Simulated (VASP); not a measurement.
# ZnS: convergence, relaxation of the cell

ZnS, P1 (no. 1), 2 atoms in the cell. PBE, relaxation of the cell; PAW potentials Zn, S (PBE set). VASP 6.6.1.

Wanted: cell lengths a, b, c within 0.2 %; volume within 0.4 %.

Cell lengths a, b, c: deviations are given in % of the longest one.

The series start from Relaxations run in a row: 2; Cutoff ENCUT (eV): 400; Force threshold EDIFFG (eV/Å): -0.01; Relaxation method: conjugate gradient, POTIM 0.5; Precision mode: Accurate. Each series keeps the choices made before it, and each single choice may use up half of a tolerance. Times cover all steps of a run.

## Relaxations run in a row

| Relaxations run in a row | Cell lengths a, b, c, largest deviation against the largest value | Volume (Å³/atom) | Time (s) |
|---|---|---|---|
| 1 | 0 % | 20.14 | 114 |
| 2 | 0 % | 20.14 | 159 |
| 3 (reference) | 0 % | 20.14 | 155 |

Chosen: 1, the loosest value from which every tighter one stays within half of the tolerance.

## Cutoff ENCUT (eV)

| Cutoff ENCUT (eV) | Cell lengths a, b, c, largest deviation against the largest value | Volume (Å³/atom) |
|---|---|---|
| 250 | 1.1 % | 19.61 |
| 300 | 0.057 % | 20.16 |
| 350 | 0.11 % | 20.12 |
| 400 | 0.098 % | 20.14 |
| 450 | 0.029 % | 20.18 |
| 500 | 0.0018 % | 20.19 |
| 550 (reference) | 0 % | 20.19 |

Chosen: 450.

## Force threshold EDIFFG (eV/Å)

| Force threshold EDIFFG (eV/Å) | Cell lengths a, b, c, largest deviation against the largest value | Volume (Å³/atom) | Time (s) |
|---|---|---|---|
| -0.05 | 0.22 % | 20.21 | 94 |
| -0.02 | 0.062 % | 20.23 | 92 |
| -0.01 | 0.047 % | 20.18 | 69 |
| -0.005 | 0.0075 % | 20.19 | 115 |
| -0.002 (reference) | 0 % | 20.2 | 141 |

Chosen: -0.02.

The chosen value ran slower here than the next tighter one.

## Relaxation method

| Relaxation method | Cell lengths a, b, c, largest deviation against the largest value | Volume (Å³/atom) | Time (s) |
|---|---|---|---|
| conjugate gradient, POTIM 0.5 | 0 % | 20.23 | 92 |
| conjugate gradient, POTIM 0.2 | 0.016 % | 20.22 | 112 |
| conjugate gradient, POTIM 1.0 | 0.042 % | 20.23 | 105 |
| quasi-Newton, POTIM 0.5 | 0.1 % | 20.22 | 74 |
| quasi-Newton, POTIM 0.5, at least 5 electronic steps | 0.1 % | 20.22 | 84 |
| velocity quench, POTIM 0.1 | 0.089 % | 20.21 | 121 |

Chosen: conjugate gradient, POTIM 0.5; no other choice that stays within half of the tolerance saves 30 % of the time.

## Precision mode

| Precision mode | Cell lengths a, b, c, largest deviation against the largest value | Volume (Å³/atom) | Time (s) |
|---|---|---|---|
| Accurate | 0 % | 20.23 | 92 |
| Normal | 0.011 % | 20.22 | 46 |
| High | 0.0057 % | 20.23 | 105 |

Chosen: Normal, the fastest of those that stay within half of the tolerance.

## All choices together

| Input | Cell lengths a, b, c, largest deviation against the largest value | Volume (Å³/atom) | Time (s) |
|---|---|---|---|
| the program's own cutoff and thresholds (naive) | 0.54 % | 19.9 | 27 |
| chosen settings | 0.036 % | 20.22 | 46 |
| reference settings throughout | 0 % | 20.21 | 199 |

The tolerance is met.

Values of the reference run: Cell lengths a, b, c: 3.853, 3.852, 3.852 Å.

## The input

INCAR.step1:
```
SYSTEM = ZnS
PREC = Normal
ENCUT = 450
EDIFF = 1E-7
ISMEAR = 0
SIGMA = 0.05
LREAL = .False.
LASPH = .True.
NELM = 100
ALGO = Normal
LWAVE = .False.
LCHARG = .False.
IBRION = 2
NSW = 80
ISIF = 3
EDIFFG = -0.02
POTIM = 0.5
ISYM = 0
KPAR = 4
```

INCAR.step2, as INCAR.step1 but for:
```
- IBRION = 2
- NSW = 80
- ISIF = 3
- EDIFFG = -0.02
- POTIM = 0.5
+ NSW = 0
+ ISIF = 2
```

KPOINTS:
```
k-points
0
Gamma
  6 6 6
```

POSCAR.step1:
```
ZnS
1.0
   -0.0113740000      2.8019090000      2.7840310000
    2.7630050000      0.0090250000      2.7636330000
    2.7584590000      2.7769650000      0.0135710000
Zn S
1 1
Direct
    0.7440760000      0.7551810000      0.7553880000
    0.0059240000     -0.0051810000     -0.0053880000
```

POSCAR.step2:
```
ZnS
1.0
    0.0000071743      2.7261503595      2.7246458473
    2.7234134070      0.0002578324      2.7242414555
    2.7233215307      2.7257229031      0.0004049258
Zn S
1 1
Direct
    0.7499702775      0.7500152099      0.7500242235
    0.0000297225      0.9999847901      0.9999757765
```

Commands (each step's output is kept before the next begins):
```
cat potpaw_PBE.64/Zn/POTCAR potpaw_PBE.64/S/POTCAR > POTCAR
cp INCAR.step1 INCAR
cp POSCAR.step1 POSCAR
mpirun -np 4 vasp_std > vasp.out
# POSCAR: the CONTCAR of the step before
cp INCAR.step2 INCAR
cp POSCAR.step2 POSCAR
mpirun -np 4 vasp_std > vasp.out
```

Limits: the start was distorted on purpose (volume up by 6 %, random strain, atoms moved at random), so the space group given is the start's and not the crystal's.

The chosen input took VASP 6.6.1 46 s on 4 cores (Intel Xeon Platinum 8488C (Sapphire Rapids)), a shared host.

## An input that fails: cell relaxed at a low cutoff (with PREC = Low)

It runs to its end, but against the unchanged starting input it is off by 1.5 % in the cell lengths a, b, c, 4.4 % in the volume.

Changes against the starting input:
```
(all steps)
- PREC = Accurate
- ENCUT = 400
+ PREC = Low
+ ENCUT = 250
(POSCAR.step3)
-   -0.0000813659      2.7215616998      2.7203925650
-    2.7196406195     -0.0002520931      2.7204121670
-    2.7195184275      2.7215259715     -0.0000758495
+   -0.0001262893      2.6876092022      2.6817449058
+    2.6780936891      0.0031576497      2.6783275817
+    2.6771886832      2.6833222261      0.0041024153
-    0.7499674285      0.7500298897      0.7500382063
-    0.0000325715      0.9999701103      0.9999617937
+    0.7495637195      0.7502485258      0.7503996922
+    0.0004362805      0.9997514742      0.9996003078
```
